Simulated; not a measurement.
The calculation used DFT PBE, scalar-relativistic, plane waves, PAW. Cutoff 420 eV, Γ-centred meshes of about 0.25 Å⁻¹ or finer for metals and 0.3 Å⁻¹ for insulators (2π included), Gaussian smearing. No spin polarisation.

This relaxed Cd2TeSe5 cell comes from a structure search over trial cells.

```xyz
8
Lattice="-3.8502 3.8502 3.4824 3.8502 -3.8502 3.4824 3.8502 3.8502 -3.4824" Properties=species:S:1:pos:R:3 pbc="T T T"
Cd    3.8502    0.0000    1.7412
Cd    0.0000    3.8502    1.7412
Te    0.0000    0.0000    0.0000
Se    5.2880    1.5158    0.0000
Se    2.3344    1.4377    3.4824
Se    1.5158    2.4125    0.0000
Se   -1.4377    2.3344    3.4824
Se    0.0000    0.0000    3.4824
```

**Question.** Is it a true minimum?

**Answer.** As far as tested, yes. The phonons at Γ show no imaginary mode. (Phonon run: 6×6×6 k mesh, Gaussian smearing of 0.10 eV.) After random moves of the atoms it relaxes back. Other q points weren't tested. The optical modes at Γ run from 43 to 180 cm⁻¹. Around Cd lie 4 Se at 2.72 Å; around Te lie 4 Se at 2.85 Å and 2 Se at 3.48 Å; Se on a site of symmetry m is surrounded by 2 Cd at 2.72 Å, 1 Se at 2.74 Å and 1 Te at 2.85 Å; around Se on a site of symmetry 4/m lie 4 Se at 2.74 Å.

Spin–orbit coupling, which can matter for Te, is left out. Phonons of metals hang on the k mesh and the smearing.

Wall-clock times, where recorded: PBE cell relaxation (8 atoms), 2.5 min on one thread; PBE phonon run, 17 min on 3 threads. They ran on Intel Xeon at 2.7 GHz. Launch command of the longer: `dft run input.yaml --threads 3 --pin off --max-ram 7680MiB --backend cpu --events-out ev --progress --plain --runs-dir out`. This isn't a like-for-like benchmark. The hosts were shared, so the times are rough. The program was a development build.
